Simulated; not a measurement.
Calculated quadrupolar parameters for FeBiO₃ at a changed volume

The cell is a measured structure from the Crystallography Open Database (COD), relaxed with PBE at fixed cell and then changed (volume scaled by 0.94, ions relaxed).

```xyz
10
Lattice="5.4631 0.0000 0.0000 -2.7314 4.7313 0.0000 0.0000 -3.1535 4.5232" Properties=species:S:1:pos:R:3 pbc="T T T"
Fe    1.5311    1.3812    3.5835
Fe   -1.2004    2.9579    1.3218
Bi    4.2626   -0.1962    2.1857
Bi    1.5310   -1.7729    4.4473
O     3.1678    1.8629    2.6990
O     0.2956    2.5576    2.6988
O     0.0351    4.1344    0.4372
O     1.1300   -0.2771    2.6988
O    -0.7994    1.2996    0.4372
O     2.6259    3.4396    0.4374
```

Sites (sets of like atoms) are named by element and the number of their first atom in this list.

Level of theory: DFT, PBE, plane waves and PAW, scalar-relativistic, collinear spin, 420 eV cutoff, Γ-centred 7×8×7 k-points, Fermi–Dirac smearing 0.02 eV. Start moments as typed (μB): 5 on each Fe, none on the rest. The program fits them to the shells of the files, so those used differ somewhat.

Conventions: |V_zz| ≥ |V_yy| ≥ |V_xx|, η = (V_xx − V_yy)/V_zz, C_Q = eQV_zz/h. Directions are in the Cartesian axes of the cell vectors above, for the atom listed; none is given where the gradient is under 0.02 or η is above 0.95.

Question: Give the quadrupolar parameters of the distinct sites.

Answer: 

```tsv
site	first atom	first shell	V_zz (10²¹ V/m²)	η	direction of V_zz (x, y, z)
Fe	1	6 O at 1.92–2.07 Å	2.11	0.00	0.00 0.00 1.00
Bi	3	6 O at 2.34–2.39 Å	-7.32	0.00	0.00 0.00 1.00
O	5	2 Fe at 1.92–2.07 Å, 2 Bi at 2.34–2.39 Å; also 2 Bi at 3.18–3.26 Å	-2.40	0.53	-0.65 0.67 -0.37
```

The moments were started parallel, and the run ended with some of them reversed. Spin–orbit coupling is left out, which by the program's warning shifts gradients at and beside heavy atoms such as Bi by some per cent, and by up to a factor of two. With these PAW files V_zz is typically within 2 to 3 % of all-electron values, but misses above 10 % occur on Fe. At this changed cell the PBE pressure is 12 GPa. The magnetic order is the one that the run reached from its start moments, not necessarily the measured one.

Run time: the run behind this (10 atoms in its input) took 2.4 min on 4 threads of AMD EPYC 9R45 (Zen 5), with a peak memory of 3.1 GiB. Command: `dft run input.yaml --threads 4 --pin off --max-ram 8192MiB --backend cpu --events-out ev --progress --plain --runs-dir out`. The host was shared, so the time is rough. The program was a development build.
